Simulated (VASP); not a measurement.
CrTe2:

```xyz
3
Lattice="1.9982 1.1537 6.0413 -1.9982 1.1537 6.0413 0.0000 -2.3073 6.0413" Properties=species:S:1:pos:R:3 pbc="T T T"
Cr    0.0000    0.0000    0.0000
Te    0.0000    0.0000    4.5673
Te    0.0000    0.0000   13.5568
```

The cell was built by a generator and needn't be a form met in nature.

Base run:

```yaml
Program: VASP 6.6.1
Functional: PBE
Potentials_or_basis: VASP PAW PBE potentials, release 64 (Cr_pv, Te)
Cutoff: 520 eV
k_mesh: 6 × 6 × 6
Occupations: gaussian, width 0.05 eV
Spin: collinear spin, ferromagnetic start
Starting_moments: "[3.0, 0.0, 0.0] μB"
```

Its results: band gap on the k mesh none (metal or under the smearing width); pressure -1.7 GPa; net moment 2.67 μB per cell; site moments Cr +2.93; Te -0.17 μB; largest force 0.198 eV/Å.

Q: The run is repeated on the same cell with these changes: further incar settings from ALGO = Normal; EDIFF = 1e-06; NBANDS = 23 to ALGO = Fast; EDIFF = 1e-06; NBANDS = 23; hubbard terms from none to Cr d U = 7 eV. What comes out?

A: Band gap on the k mesh none (metal or under the smearing width); pressure 4.0 GPa; net moment 3.05 μB per cell; site moments Cr +3.79; Te -0.28 μB; largest force 0.590 eV/Å.

Caveats: a cell with one magnetic atom can't hold antiferromagnetic order, which such compounds often take; the U is typed as a test and isn't derived for this compound (some runs).

Not every run made on this cell is shown here.

Wall times with 3 atoms in the input: PBE single point, 2.3 min; PBE+U single point, 3 min. They ran on one MPI rank of Intel Xeon 6975P-C (Granite Rapids). Launch command: `mpirun -np 1 vasp_std > vasp.out`. This isn't a like-for-like benchmark. The hosts were shared with other jobs, which can slow a run.
